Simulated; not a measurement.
Theory: DFT PBE, scalar-relativistic, plane waves, PAW. Settings: cutoff 420 eV, Γ-centred meshes spaced at most about 0.3 Å⁻¹, and about 0.25 Å⁻¹ or finer for metals (2π included), Gaussian smearing. Cells run with spin keep no moment; the others have no spin polarisation.

Each guess is relaxed in cell and atoms at zero pressure, on a coarse mesh first where it starts far from rest and then on a converged one. The steps can't lower the symmetry of the start, but it can rise. Energies are static (0 K, no zero-point motion).

Two unrelaxed guesses for TiAl5:

A.

Space group F-43m (No. 216). a = 7.027 Å, b = 7.027 Å, c = 7.027 Å, α = 90.00°, β = 90.00°, γ = 90.00°
```csv
atom,site,symmetry,x,y,z
Ti,4a,-43m,0.0000,0.0000,0.0000
Al,4d,-43m,0.2500,0.2500,0.7500
Al,16e,.3m,0.3762,0.1238,0.1238
```

B.

Space group P-6m2 (No. 187). a = 3.008 Å, b = 3.008 Å, c = 15.039 Å, α = 90.00°, β = 90.00°, γ = 120.00°
| atom | site | symmetry | x | y | z |
| --- | --- | --- | --- | --- | --- |
| Ti | 1e | -6m2 | 0.6667 | 0.3333 | 0.0000 |
| Al | 2g | 3m. | 0.0000 | 0.0000 | 0.8412 |
| Al | 2i | 3m. | 0.6667 | 0.3333 | 0.6685 |
| Al | 1b | -6m2 | 0.0000 | 0.0000 | 0.5000 |

**Question.** Which guess leads to the lower structure, and by how much?

**Answer.** A ends lower, by 13 meV/atom. A: F-43m at 14.5 Å³/atom → F-43m at 16.6 Å³/atom; B: P-6m2 at 19.6 Å³/atom → P-6m2 at 16.6 Å³/atom. Counting all near atoms (those within 1.25 times the shortest distance at each site; a plus sign parts nearer from farther groups; a slash parts the counts of unlike sites), the end of A has Ti 16, Al 6+6/16 and the end of B has Ti 12, Al 12. End of A. Conventional cell: a = 7.354 Å. Ti has 16 Al at 3.05–3.18 Å; Al on a site of symmetry -43m has 12 Al at 3.05 Å and 4 Ti at 3.18 Å; Al on a site of symmetry 3m has 6 Al at 2.60 Å, 3 Ti at 3.05 Å and 3 Al at 3.05 Å. End of B. Conventional cell: a = 2.873 Å, c = 13.964 Å. Around Ti lie 6 Al at 2.81 Å and 6 Ti at 2.87 Å; Al on a site of symmetry 3m has 3 Ti at 2.81 Å and 9 Al at 2.85–2.87 Å; Al on a second site of symmetry 3m is surrounded by 12 Al at 2.85–2.91 Å; 1 more site not described.

Cells without such a test can be saddle points. Shaken at random and relaxed again, the end of A came back. Neither end is the lowest form computed: that has space group I4/mmm (No. 139) and lies 14 meV/atom below the better end. For metals, differences of a few meV/atom aren't resolved. Some types were kept out of the candidates beforehand, so the set may lack a known form.
